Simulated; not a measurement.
The cell is a computed one, relaxed with DFT PBE, scalar-relativistic, plane waves, PAW, from a structure search; it needn't be the ground state.

```cif
data_structure
_symmetry_space_group_name_H-M 'P 1'
_symmetry_Int_Tables_number 1
_cell_length_a 7.2672
_cell_length_b 7.2672
_cell_length_c 7.2672
_cell_angle_alpha 131.406
_cell_angle_beta 131.406
_cell_angle_gamma 71.168
_cell_volume 211.38
loop_
_atom_site_label
_atom_site_type_symbol
_atom_site_fract_x
_atom_site_fract_y
_atom_site_fract_z
_atom_site_occupancy
Zn1 Zn 0.00000 0.00000 0.00000 1
Zn2 Zn 0.75000 0.25000 0.50000 1
Cd1 Cd 0.25000 0.75000 0.50000 1
Cd2 Cd 0.50000 0.50000 0.00000 1
Se1 Se 0.65178 0.62500 0.52678 1
Se2 Se 0.87500 0.34822 0.97322 1
Se3 Se 0.09822 0.12500 0.47322 1
Se4 Se 0.37500 0.90178 0.02678 1
```

Kinematic powder pattern with Cu Kα radiation (1.5418 Å), neutral-atom form factors and the Lorentz–polarisation factor, no thermal motion; peaks from 8° to 90° over 1 % of the strongest.

Task: What powder pattern does it give?

Result: The strongest line lies at 25.91°.

```csv
2θ (°),d (Å),I (%)
16.61,5.336,1.4
25.91,3.439,100
27.10,3.290,2.9
34.38,2.609,4.2
42.77,2.114,24
43.03,2.102,49
46.18,1.966,1.6
50.68,1.801,29
51.15,1.786,15
60.57,1.529,1.6
62.08,1.495,7.4
62.90,1.478,3.9
68.42,1.371,5.5
68.81,1.364,11
69.19,1.358,1.1
78.51,1.218,14
79.07,1.211,7.6
80.76,1.190,1.0
84.15,1.150,6.0
84.52,1.146,3.1
85.25,1.138,3.3
```

One of the runs behind this, the PBE cell relaxation (8 atoms in its input), took 2.2 min on one thread of Arm Neoverse V2, with a peak memory of 0.69 GiB. The command was `dft run input.yaml --threads 1 --pin off --max-ram 2560MiB --backend cpu --events-out ev --progress --plain --runs-dir out`. The host was shared, and the program was a development build.
